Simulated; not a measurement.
**Property card for Si2GeC3**

The calculation used DFT PBE, scalar-relativistic, plane waves, PAW.

Plane waves to 420 eV, a k mesh through Γ of 12×12×4 on the computed 6-atom cell and Gaussian smearing (0.02 eV); no spin polarisation.

The structure is relaxed at this level of theory with its symmetry kept, and needn't be the ground state of this composition.

Space group P3m1 (No. 156). a = 3.151 Å, b = 3.151 Å, c = 7.721 Å, α = 90.00°, β = 90.00°, γ = 120.00°
```json
{"atom": "Si", "site": "1c", "symmetry": "3m.", "x": "0.6667", "y": "0.3333", "z": "0.3363"}
{"atom": "Si", "site": "1b", "symmetry": "3m.", "x": "0.3333", "y": "0.6667", "z": "0.6625"}
{"atom": "Ge", "site": "1a", "symmetry": "3m.", "x": "0.0000", "y": "0.0000", "z": "0.0010"}
{"atom": "C", "site": "1c", "symmetry": "3m.", "x": "0.6667", "y": "0.3333", "z": "0.0925"}
{"atom": "C", "site": "1b", "symmetry": "3m.", "x": "0.3333", "y": "0.6667", "z": "0.4164"}
{"atom": "C", "site": "1a", "symmetry": "3m.", "x": "0.0000", "y": "0.0000", "z": "0.7414"}
```

* Space group: P3m1 (No. 156)
* Volume per atom: 74.7 bohr³
* Formation energy from the elements' standard states (uncorrected): +0.028 eV/atom
* Kohn–Sham band gap: 1.34 eV
* Orbital (Löwdin) character of the top 1 eV of the valence band: C 2p 82 %, Ge 4p 8 %
* Orbital (Löwdin) character of the lowest 1 eV of the conduction band: Si 3p 38 %, C 2s 26 %, Ge 4p 11 %, unprojected 15 %
* Bader charge by site (e): Si (1 in the cell) 2.73, Si (1 in the cell) 2.72, Ge (1 in the cell) 1.45, C (1 in the cell) -1.80, C (1 in the cell) -2.71, C (1 in the cell) -2.39

The cell was found from a structure generator's guess, not taken from experiment. Kohn–Sham gaps at this level usually fall short of measured ones. Löwdin shares on free-atom orbitals overweight diffuse shells in the empty bands.

Wall-clock times with 6 atoms in the input, where recorded: PBE cell relaxation, 80 s; PBE single point, 3.3 min. They ran on one thread of AMD EPYC (Zen 3). Launch command: `dft run input.yaml --threads 1 --pin off --max-ram 2560MiB --backend cpu --events-out ev --progress --plain --runs-dir out`. This isn't a like-for-like benchmark. The hosts were shared, and the program was a development build.
